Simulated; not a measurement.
# ThSi2 (I4_1/amd): zero-pressure volume and bulk modulus with PBE + D3(BJ)

The task here is to estimate one member of a computed series from the others.

Method: DFT PBE + D3(BJ), scalar-relativistic, plane waves, PAW.

7 further runs of the same task are left out: 7 set aside as unsound or not needed.

### Starting point

It takes space group I4_1/amd (No. 141, tetragonal). Conventional cell: a = 4.119 Å, b = 4.119 Å, c = 14.395 Å, α = 90.00°, β = 90.00°, γ = 90.00°. Around Th (site symmetry -4m2) lie 12 Si at 3.15 to 3.16 Å. Si (site symmetry 2mm) is surrounded by 3 Si at 2.39 to 2.40 Å and 6 Th at 3.15 to 3.16 Å.

Coordinates:

```
Th Si
1.0
    -2.05946    2.05946    7.19767
     2.05946   -2.05946    7.19767
     2.05946    2.05946   -7.19767
Th Si
2 4
Direct
  0.00000 0.00000 0.00000
  0.75000 0.25000 0.50000
  0.41681 0.41681 0.00000
  0.16681 0.66681 0.50000
  0.33319 0.83319 0.50000
  0.58319 0.58319 0.00000
```

At PBE, an earlier run found 1.11 GPa for this cell of 20.352 Å³/atom (8×8×8 mesh), metallic.

Set-up of the first run:

Input file input.yaml:

```yaml
crystal:
  lattice:
    - [-2.0594592618, 2.0594592618, 7.1976701773]
    - [2.0594592618, -2.0594592618, 7.1976701773]
    - [2.0594592618, 2.0594592618, -7.1976701773]
  atoms:
    - { symbol: Th, position: [0.0, 0.0, 0.0] }
    - { symbol: Th, position: [0.75, 0.25, 0.5] }
    - { symbol: Si, position: [0.4168105008, 0.4168105008, 0.0] }
    - { symbol: Si, position: [0.1668105008, 0.6668105008, 0.5] }
    - { symbol: Si, position: [0.3331894992, 0.8331894992, 0.5] }
    - { symbol: Si, position: [0.5831894992, 0.5831894992, 0.0] }
basis:
  ecutwfc: 420
  ecutrho_ratio: 4
kpoints:
  mp_grid: { grid: [8, 8, 8] }
hamiltonian:
  xc: pbe
  dispersion: d3bj
scf:
  occupations: { method: gaussian, width: 0.05 }
output:
  forces: true
  stress: true
  eigenvalues: true
relax:
  f_tol: 0.02
  max_steps: 40
  cell: { stress_tol: 0.2, fix: [volume] }
```

Command:

```console
> dft run input.yaml --threads 8 --pin off --max-ram 12288MiB --backend cpu --events-out ev --progress --plain --runs-dir out
```

Among the steps run: At the given cell; Stepping to 20.002 Å³/atom; Stepping to 19.877 Å³/atom; Volume × 0.98 of the new zero; Volume × 1.02 of the new zero; Volume × 1.04 of the new zero; Volume × 1.06 of the new zero.

One of the session's tables, all rows but one given; the rest of the session is left out.

It belongs to the step «Energy and pressure against volume». 

```
volume (Å³/atom)  energy (meV/atom)  pressure (GPa)
          19.479               2.98            2.42
          19.877               0.00            0.00
          20.275               2.73           -2.18
          20.672                  ?               ?
          21.070              23.10           -5.91
```

Estimate the missing values for volume (Å³/atom) = 20.672.

Worked estimate for «energy (meV/atom)». A straight line through the neighbours (20.275, 2.73) and (21.070, 23.10) gives 2.73 + (23.10 − 2.73) × (20.672 − 20.275) / (21.070 − 20.275) = 12.90; a parabola fitted to 3 rows on both sides gives 10.42.

As computed: energy (meV/atom): 10.61; pressure (GPa): -4.15. In «energy (meV/atom)» the line misses by +2.29 and the parabola by -0.19.

Time and hardware: 8 of the runs behind this (inputs of 6 atoms) needed 3.9 to 7.8 s of wall time each (median 4.9 s), on 8 threads of Arm Neoverse V1. Among them: PBE fixed-volume relaxation, 7.8 s. The hosts were shared, and the program was a development build.
